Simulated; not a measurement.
Trial structure of CaGeN, not yet relaxed:

```cif
data_structure
_symmetry_space_group_name_H-M 'P4/nmm:1'
_symmetry_Int_Tables_number 129
_cell_length_a 3.7708
_cell_length_b 3.7708
_cell_length_c 6.5312
_cell_angle_alpha 90.000
_cell_angle_beta 90.000
_cell_angle_gamma 90.000
_cell_volume 92.87
loop_
_atom_site_label
_atom_site_type_symbol
_atom_site_symmetry_multiplicity
_atom_site_Wyckoff_symbol
_atom_site_fract_x
_atom_site_fract_y
_atom_site_fract_z
_atom_site_occupancy
Ca1 Ca 2 c 0.50000 0.00000 0.65040 1
Ge1 Ge 2 a 0.00000 0.00000 0.00000 1
N1 N 2 c 0.50000 0.00000 0.23005 1
```

The calculation used DFT PBE, scalar-relativistic, plane waves, PAW. Plane waves to 420 eV, a k mesh through Γ of 4×4×4 on the computed 6-atom cell and Gaussian smearing (0.10 eV); no spin polarisation.

The zero of energy is the elements' standard structures at the same level (N₂ as a molecule); no fitted shifts are applied.

Problem. Estimate its pressure, forces and energy as it stands.

Solution. The pressure is 9.4 GPa (the mean over three directions, positive in compression), the largest force is 3.40 eV/Å, and the energy is +0.49 eV/atom against the elements. The shortest distance is 2.41 Å.

Problem. Is it a good guess?

Solution. A rough one: relaxing gains about 0.47 eV/atom (the start's value is from the coarse mesh, so the gain is rough) in 17 ionic steps and ends at +0.02 eV/atom on the finer mesh. The symmetry stays P4/nmm (No. 129). The volume per atom grows by 3.7 %, from 15.5 to 16.0 Å³. The shortest distance goes from 2.41 Å (Ge–N) to 2.50 Å (Ca–N). The ratio c/a of the conventional cell changes by a factor of 1.20. Conventional cell: a = 3.596 Å, c = 7.446 Å. Ca is surrounded by 5 N at 2.50–2.56 Å and 4 Ge at 3.17 Å; Ge is surrounded by 4 Ge at 2.54 Å, 4 N at 2.95 Å and 4 Ca at 3.17 Å; N has 5 Ca at 2.50–2.56 Å and 4 Ge at 2.95 Å.

The last run used a 10×10×6 mesh (in the run's order of axes) for its 6-atom cell and Gaussian smearing of 0.10 eV. For metals, differences of a few meV/atom aren't resolved. The relaxation can't lower the symmetry of the start, and the grade says only how near the guess is to its own end. Symmetry constrained the relaxation, so the result can be a saddle point. Another cell of CaGeN relaxed alike, in P-6m2, lies 164 meV/atom lower, so this cell isn't the stable form at this level.

Wall time of the runs, where recorded: PBE single point (6 atoms), 4.7 s; PBE cell relaxation (4 runs, 3 to 6 atoms), 15 to 88 s each. They ran on one thread of AMD EPYC 7R43 (Zen 3). Launch command: `dft run input.yaml --threads 1 --pin off --max-ram 2560MiB --backend cpu --events-out ev --progress --plain --runs-dir out`. Each time covers all that its run computed. The hosts were shared, and the program was a development build.
